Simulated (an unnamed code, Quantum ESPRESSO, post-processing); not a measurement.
# silicene, 1 layer in a field-effect set-up, part 4 of 7

How rigid are the bands of silicene, 1 layer under field-effect doping?

Quantum ESPRESSO 7.5; plane-wave DFT, PBE, PseudoDojo norm-conserving pseudopotentials; geometry by the unnamed code with PAW datasets.

So far. Step 3 (Ground state: neutral sheet, no gate): The run needed 14 iterations to bring the estimated error under 1e-07 Ry. Step 6 (Band structure: neutral sheet, no gate): By band count these two levels touch or overlap: there is no gap, and they are no band edges.

## Step 7: Self-consistent run: charge -0.0519 e against a gate

gate = .true. adds a charged plate at zgate that balances tot_charge; a barrier (block_1 to block_2, block_height) keeps the electrons off it, and dipfield leaves the far side free of field. Negative tot_charge adds electrons. The total energies that the log prints beside a gate are not used here.

File g1.in:

```
&control
  prefix = 'g1'
  outdir = './out'
  pseudo_dir = './pseudo'
  calculation = 'scf'
  tprnfor = .true.
  tefield = .true.
  dipfield = .true.
  gate = .true.
/
&system
  ibrav = 0
  nat = 2
  ntyp = 1
  ecutwfc = 28
  ecutrho = 112
  occupations = 'smearing'
  smearing = 'fd'
  degauss = 0.004
  edir = 3
  emaxpos = 0.246352
  eopreg = 0.01
  eamp = 0.0
  zgate = 0.258352
  block = .true.
  block_1 = 0.169265
  block_2 = 0.347439
  block_height = 2.0
  tot_charge = -0.0519
  nbnd = 10
/
&electrons
  conv_thr = 1e-07
  mixing_beta = 0.4
  electron_maxstep = 120
  mixing_mode = 'local-TF'
  startingpot = 'file'
/
ATOMIC_SPECIES
  Si  28.0850  Si.dojo-sr-pbe-0.4.1-standard.upf
CELL_PARAMETERS angstrom
  3.86999999997357 0.00000000000000 0.00000000000000
  -1.93499999998679 3.35151831262289 0.00000000000000
  0.00000000000000 0.00000000000000 22.45000000000000
ATOMIC_POSITIONS crystal
  Si  0.666666666667 0.333333333333 0.489977728300
  Si  0.333333333333 0.666666666667 0.510022271700
K_POINTS automatic
  12 12 1 0 0 0
```

Started as:

```bash
> cp -r out/g0.save out/g1.save
> OMP_NUM_THREADS=1 mpirun -n 2 pw.x -nk 2 -in g1.in > g1.out
```

The log of the run:

```text
[banner, memory and clock lines left out]
Program PWSCF v.7.5 starts
[citation notice left out]

[...]
Message from routine setup:
[...]
bravais-lattice index     =            0
     lattice parameter (alat)  =       7.3132  a.u.
     unit-cell volume          =    1965.0134 (a.u.)^3
     number of atoms/cell      =            2
     number of atomic types    =            1
     number of electrons       =         8.05
     number of Kohn-Sham states=           10
     kinetic-energy cutoff     =      28.0000  Ry
     charge density cutoff     =     112.0000  Ry
     scf convergence threshold =      1.0E-07
     mixing beta               =       0.4000
     number of iterations used =            8  local-TF  mixing
     Exchange-correlation= PBE
                           (   1   4   3   4   0   0   0)

[...]
PseudoPot. # 1 for Si read from file:
     ./pseudo/Si.dojo-sr-pbe-0.4.1-standard.upf
     Pseudo is Norm-conserving + core correction, Zval =  4.0
     Generated using ONCVPSP code by D. R. Hamann
     Using radial grid of 1510 points,  6 beta functions with:
                l(1) =   0
                l(2) =   0
                l(3) =   1
                l(4) =   1
                l(5) =   2
                l(6) =   2

     atomic species   valence    mass     pseudopotential
     Si                4.00    28.08500     Si( 1.00)

      6 Sym. Ops. (no inversion) found

                                    s                        frac. trans.

      isym =  1     identity

 cryst.   s( 1) = (     1          0          0      )
                  (     0          1          0      )
                  (     0          0          1      )

 cart.    s( 1) = (  1.0000000  0.0000000  0.0000000 )
                  (  0.0000000  1.0000000  0.0000000 )
                  (  0.0000000  0.0000000  1.0000000 )

      isym =  2     120 deg rotation - cryst. axis [0,0,1]

 cryst.   s( 2) = (     0          1          0      )
                  (    -1         -1          0      )
                  (     0          0          1      )

 cart.    s( 2) = ( -0.5000000 -0.8660254  0.0000000 )
                  (  0.8660254 -0.5000000  0.0000000 )
                  (  0.0000000  0.0000000  1.0000000 )

      isym =  3     120 deg rotation - cryst. axis [0,0,-1]

 cryst.   s( 3) = (    -1         -1          0      )
                  (     1          0          0      )
                  (     0          0          1      )

 cart.    s( 3) = ( -0.5000000  0.8660254  0.0000000 )
                  ( -0.8660254 -0.5000000  0.0000000 )
                  (  0.0000000  0.0000000  1.0000000 )

      isym =  4     inv. 180 deg rotation - cart. axis [1,0,0]

 cryst.   s( 4) = (    -1          0          0      )
                  (     1          1          0      )
                  (     0          0          1      )

 cart.    s( 4) = ( -1.0000000 -0.0000000  0.0000000 )
                  (  0.0000000  1.0000000  0.0000000 )
                  (  0.0000000  0.0000000  1.0000000 )

      isym =  5     inv. 180 deg rotation - cryst. axis [0,1,0]

 cryst.   s( 5) = (     1          1          0      )
                  (     0         -1          0      )
                  (     0          0          1      )

 cart.    s( 5) = (  0.5000000  0.8660254  0.0000000 )
                  (  0.8660254 -0.5000000  0.0000000 )
                  (  0.0000000  0.0000000  1.0000000 )

      isym =  6     inv. 180 deg rotation - cryst. axis [1,1,0]

 cryst.   s( 6) = (     0         -1          0      )
                  (    -1          0          0      )
                  (     0          0          1      )

 cart.    s( 6) = (  0.5000000 -0.8660254  0.0000000 )
                  ( -0.8660254 -0.5000000  0.0000000 )
                  (  0.0000000  0.0000000  1.0000000 )

[...]
number of k points=    19  Fermi-Dirac smearing, width (Ry)=  0.0040
[...]
Dense  grid:    39431 G-vectors     FFT dimensions: (  25,  25, 144)

     Adding charged plate to compensate the charge of the system - add_gatefield
     see PRB 89, 245406 (2014), works only for 2D systems perpendicular to z
                                i.e. 3rd lattice vector is (0,0,c)

        prefactor of the potential in [Ha a.u.]:    -0.007040
               position of the gate within cell:     0.25835
         ion-gate + gate-gate contribution to the total energy:    -0.870115
                         gate-gate contribution:     0.002584

        Adding potential to prevent charge spilling into region of the gate
        Potential is linearly increased and decreased within the first/last eopreg of block_size
        block_size =  0.17817 in units of unit cell length
        block_height =  2.00000 in Ry

     The initial density is read from file :
     ./out/g1.save/charge-density

     starting charge       8.0000, renormalised to       8.0519

     Adding external electric field

     Computed dipole along edir(3) :
        Elec. dipole         -0.5491 Ry au,         -1.3956 Debye
        Ion. dipole          -0.5525 Ry au,         -1.4043 Debye
        Dipole               -0.5322 Ry au,         -1.3526 Debye
        Dipole field         -0.0034 Ry au,

        Potential amp.        0.2859 Ry
        Total length         42.0001 bohr

     Starting wfcs are    8 randomized atomic wfcs +    2 random wfcs

     Self-consistent Calculation

     iteration #  1     ecut=    28.00 Ry     beta= 0.40
     Davidson diagonalization with overlap

[...]
c_bands:  1 eigenvalues not converged
     c_bands:  1 eigenvalues not converged
[...]
negative rho (up, down):  4.198E-03 0.000E+00

[...]
Dipole               -0.3712 Ry au,         -0.9435 Debye
[...]
total energy              =     -17.63501528 Ry
     estimated scf accuracy    <       0.00010837 Ry

     iteration #  5     ecut=    28.00 Ry     beta= 0.40
[...]
[...]
------------------
[...]
negative rho (up, down):  3.187E-03 0.000E+00

[...]
Dipole               -0.3530 Ry au,         -0.8973 Debye
[...]
total energy              =     -17.63499744 Ry
     estimated scf accuracy    <       0.00005112 Ry

     iteration #  6     ecut=    28.00 Ry     beta= 0.40
[...]
[...]
------------------
[...]
negative rho (up, down):  1.715E-03 0.000E+00

[...]
Dipole               -0.3761 Ry au,         -0.9559 Debye
[...]
total energy              =     -17.63495112 Ry
     estimated scf accuracy    <       0.00002845 Ry

[...]
iteration #  9     ecut=    28.00 Ry     beta= 0.40
[...]
[...]
------------------
     c_bands:  1 eigenvalues not converged
     c_bands:  1 eigenvalues not converged
[...]
negative rho (up, down):  5.425E-04 0.000E+00

[...]
Dipole               -0.3872 Ry au,         -0.9843 Debye
[...]
total energy              =     -17.63494489 Ry
     estimated scf accuracy    <       0.00000105 Ry

     iteration # 10     ecut=    28.00 Ry     beta= 0.40
[...]
[...]
------------------
     c_bands:  1 eigenvalues not converged
[...]
negative rho (up, down):  1.802E-04 0.000E+00

[...]
Dipole               -0.3884 Ry au,         -0.9873 Debye
[...]
total energy              =     -17.63494145 Ry
     estimated scf accuracy    <       0.00000179 Ry

     iteration # 11     ecut=    28.00 Ry     beta= 0.40
[...]
[...]
------------------
[...]
negative rho (up, down):  1.194E-04 0.000E+00

[...]
Dipole               -0.3887 Ry au,         -0.9879 Debye
[...]
total energy              =     -17.63494145 Ry
     estimated scf accuracy    <       0.00000015 Ry

     iteration # 12     ecut=    28.00 Ry     beta= 0.40
[...]
[...]
------------------
[...]
Dipole               -0.3893 Ry au,         -0.9895 Debye
[...]
End of self-consistent calculation

          k = 0.0000 0.0000 0.0000 (  4955 PWs)   bands (ev):

   -13.8816  -6.0183  -4.0536  -4.0536  -0.9670  -0.2047   0.1701   0.1701
     1.6596   2.1063

     occupation numbers
     1.0000   1.0000   1.0000   1.0000   0.0000   0.0000   0.0000   0.0000
     0.0000   0.0000

          k = 0.0000 0.0962 0.0000 (  4897 PWs)   bands (ev):

   -13.8007  -5.9620  -4.6650  -4.1978  -0.5565  -0.1558   0.2470   0.4706
     1.7422   2.1826

     occupation numbers
     1.0000   1.0000   1.0000   1.0000   0.0000   0.0000   0.0000   0.0000
     0.0000   0.0000

[...]
the Fermi energy is    -2.4413 ev

!    total energy              =     -17.63494105 Ry
     estimated scf accuracy    <       0.00000005 Ry
     smearing contrib. (-TS)   =      -0.00032958 Ry
     internal energy E=F+TS    =     -17.63461147 Ry

     The total energy is F=E-TS. E is the sum of the following terms:
     one-electron contribution =     -94.78511687 Ry
     hartree contribution      =      48.46106058 Ry
     xc contribution           =      -6.04697184 Ry
     ewald contribution        =      35.60556240 Ry
     electric field correction =       0.00096913 Ry
     gate field correction     =      -0.87011488 Ry

     convergence has been achieved in  12 iterations

     Forces acting on atoms (cartesian axes, Ry/au):

     atom    1 type  1   force =     0.00000000    0.00000000   -0.00028514
     atom    2 type  1   force =     0.00000000   -0.00000000    0.00028514
     The non-local contrib.  to forces
     atom    1 type  1   force =     0.00000000   -0.00000000    0.02959721
     atom    2 type  1   force =     0.00000000    0.00000000   -0.02521093
     The ionic contribution  to forces
     atom    1 type  1   force =    -0.00000000    0.00000000   -1.37023164
     atom    2 type  1   force =     0.00000000   -0.00000000    1.37023164
     The local contribution  to forces
     atom    1 type  1   force =    -0.00000000    0.00000000    1.29087539
     atom    2 type  1   force =     0.00000000   -0.00000000   -1.39162866
     The core correction contribution to forces
     atom    1 type  1   force =     0.00000000   -0.00000000   -0.00003422
     atom    2 type  1   force =    -0.00000000    0.00000000   -0.00029001
     The Hubbard contrib.    to forces
     atom    1 type  1   force =     0.00000000    0.00000000    0.00000000
     atom    2 type  1   force =     0.00000000    0.00000000    0.00000000
     The SCF correction term to forces
     atom    1 type  1   force =    -0.00000000    0.00000000   -0.00016583
     atom    2 type  1   force =     0.00000000    0.00000000   -0.00023291

     Gate contribution to forces:
     atom    1 type  1   force =     0.00000000   -0.00000000    0.03023137
     atom    2 type  1   force =     0.00000000   -0.00000000    0.02797342

     Total force =     0.000403     Total SCF correction =     0.000286
     SCF correction compared to forces is large: reduce conv_thr to get better values

[...]
```

Read from the output:

```
Fermi energy : -2.441 eV
```

The run needed 12 iterations to bring the estimated error under 1e-07 Ry.

## Step 8: Density by pp.x

File g1.rho.in:

```
&inputpp
  prefix = 'g1'
  outdir = './out'
  filplot = 'g1.rho.dat'
  plot_num = 0
/
```

Started as:

```bash
> OMP_NUM_THREADS=1 mpirun -n 2 pp.x -in g1.rho.in > g1.rho.out
```

Numbers from this step:

```
electrons by integration : 8.052 e
```

The density integrates to 8.052 electrons, as the 8.05 of the input ask.

## Step 9: Electrostatic potential

The potential should show the barrier, the kink at the plate, the step of the dipole correction and a flat far side.

File g1.pot.in:

```
&inputpp
  prefix = 'g1'
  outdir = './out'
  filplot = 'g1.pot.dat'
  plot_num = 11
/
```

Started as:

```bash
> OMP_NUM_THREADS=1 mpirun -n 2 pp.x -in g1.pot.in > g1.pot.out
```

The log of the run:

```text
[banner, memory and clock lines left out]
Program POST-PROC v.7.5 starts
[citation notice left out]

[...]
./out/g1.save/

[...]
Calling punch_plot, plot_num =  11

     Adding external electric field

     Computed dipole along edir(3) :
        Dipole               -0.3893 Ry au,         -0.9895 Debye
        Dipole field         -0.0025 Ry au,

        Potential amp.        0.2091 Ry
        Total length         42.0001 bohr

     Writing data to file  g1.pot.dat
     Message from routine chdens:
     namelist plot not found or invalid, exiting
```

Electrostatic potential energy of an electron, with the sawtooth; zero at the Fermi level. Table of potential energy, planar mean by z:

z (Å), potential energy, planar mean (eV) and a bar from the least value:
```
        0        4.2 ###########
        1        4.2 ###########
        2        4.2 ###########
        3        4.2 ###########
        4       26.2 ##########################
        5       31.5 ##############################
        6       28.7 ############################
        7       29.5 #############################
        8        3.0 ###########
        9        3.5 ###########
       10        1.4 ##########
       11      -12.6 
       12       -3.7 ######
       13        3.6 ###########
       14        4.2 ###########
       15        4.2 ###########
       16        4.2 ###########
       17        4.2 ###########
       18        4.2 ###########
       19        4.2 ###########
       20        4.2 ###########
       21        4.2 ###########
       22        4.2 ###########
```

## Step 10: Induced charge

The planar mean by z:

z (Å), planar mean (e/Å³) and a bar from the least value:
```
      5.0    0.00000 #####
      5.5    0.00000 #####
      6.0    0.00000 #####
      6.5   -0.00001 ####
      7.0   -0.00003 ####
      7.5   -0.00008 ####
      8.0   -0.00001 ####
      8.5    0.00034 #######
      9.0    0.00111 ##############
      9.5    0.00234 ########################
     10.0    0.00308 ##############################
     10.5    0.00150 #################
     11.0   -0.00055 
     11.5    0.00003 #####
     12.0    0.00046 ########
     12.5    0.00005 #####
     13.0   -0.00009 ####
     13.5   -0.00006 ####
     14.0   -0.00003 ####
     14.5   -0.00001 ####
     15.0    0.00000 #####
     15.5    0.00000 #####
     16.0    0.00000 #####
```

Running integral, electrons below z against z:

z (Å), running integral, electrons below z (e/Å²) and a bar from the least value:
```
      5.5    0.00000 #
      6.0    0.00000 #
      6.5    0.00000 
      7.0   -0.00001 
      7.5   -0.00004 
      8.0   -0.00007 
      8.5    0.00003 #
      9.0    0.00043 ####
      9.5    0.00138 ##########
     10.0    0.00284 #####################
     10.5    0.00396 #############################
     11.0    0.00395 #############################
     11.5    0.00380 ############################
     12.0    0.00401 #############################
     12.5    0.00410 ##############################
     13.0    0.00407 ##############################
     13.5    0.00403 #############################
     14.0    0.00401 #############################
     14.5    0.00401 #############################
     15.0    0.00400 #############################
     15.5    0.00400 #############################
     16.0    0.00400 #############################
     16.5    0.00400 #############################
     17.0    0.00400 #############################
     17.5    0.00400 #############################
     18.0    0.00400 #############################
     18.5    0.00400 #############################
     19.0    0.00400 #############################
     19.5    0.00400 #############################
     20.0    0.00400 #############################
     20.5    0.00400 #############################
     21.0    0.00400 #############################
     21.5    0.00400 #############################
     22.0    0.00400 #############################
```

(Part 4 of 7 ends here.)

[Logs are printed without paths, hosts, clocks, repeated set-up lines and the standing remarks that a program may print on its own settings, such as how far it seeks lower states.]

[Hosts, paths, dates, database ids (printed as entryN), source tags and the programs' standing remarks are cut or masked in the printed files.]

[Maps of the electrostatic potential energy from the unnamed code leave out the sawtooth potential of an applied field or a dipole correction, so their vacuum need not be flat; planar profiles and work functions include it.]
